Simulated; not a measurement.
Single point with PBE, no spin polarisation. Cutoff 420 eV, PAW datasets, 3×3×5 (shifted by 0, 0, 0.5 steps) k mesh, fermi-dirac filling (width 0.0553 eV).

Computed maps in the lattice plane spanned by a (left to right, 7.11 Å, 22 points from zero) and c (bottom to top, 3.97 Å, 12 points from zero), 106° apart, at height 0.515 along b. The fields are smooth PAW ones with compensation charges, not the true ones near nuclei.

Valence density. Digits on a logarithmic scale: 0 up to 0.03 e/Å³, each further digit a factor of 1.6, 9 from 1.3 e/Å³ up:
```
3333333333222234566554
3333333333222346788754
4333334443323468999864
3333455554334579999964
3345678765434689999864
3456899976434689999654
4468999986434578886544
4569999975433456655444
4568999864323344444444
4567887653322233333344
4455665443222222333444
3344444333222223344444
```

ELF. Ten even steps from '0' (0.00) to '9' (0.50):
```
3333321122111136777764
4332211222111378766666
4333334543212887212566
4334677787325982000566
3357667789538971001565
3466632489738972015664
4666200279737987666764
6865000389524887778755
7865202787312456655555
6766667774111122223455
4566667642111111124554
3356654322111112367764
```

Q: The cell is SbPI. Which atoms lie within 0.2 Å of this plane, and where (fractions of a and c)?

A: Sb at (0.75, 0.62), Sb at (0.25, 0.38). The whole cell:
```yaml
crystal:
  lattice:
    - [7.10939, 0.00000, 0.00000]
    - [0.38423, 5.60214, 3.69222]
    - [-1.10647, -0.95392, 3.69222]
  atoms:
    - { symbol: Sb, position: [0.75337, 0.51507, 0.61913] }
    - { symbol: Sb, position: [0.24663, 0.48493, 0.38087] }
    - { symbol: P, position: [0.09445, 0.25352, 0.92048] }
    - { symbol: P, position: [0.90555, 0.74648, 0.07952] }
    - { symbol: I, position: [0.63647, 0.20036, 0.21804] }
    - { symbol: I, position: [0.36353, 0.79964, 0.78196] }
```

Origin: a known structure type with other elements, at an estimated volume, so it need not be a known compound. Caveats: many states at the Fermi level without spin polarisation, so a magnetic state may lie lower; the k mesh is coarse if the cell is a metal; atoms or cell far from equilibrium.

Timing: the run behind this (6 atoms in its input) took 59 s of wall time on one thread (processor not recorded). The program was a development build.
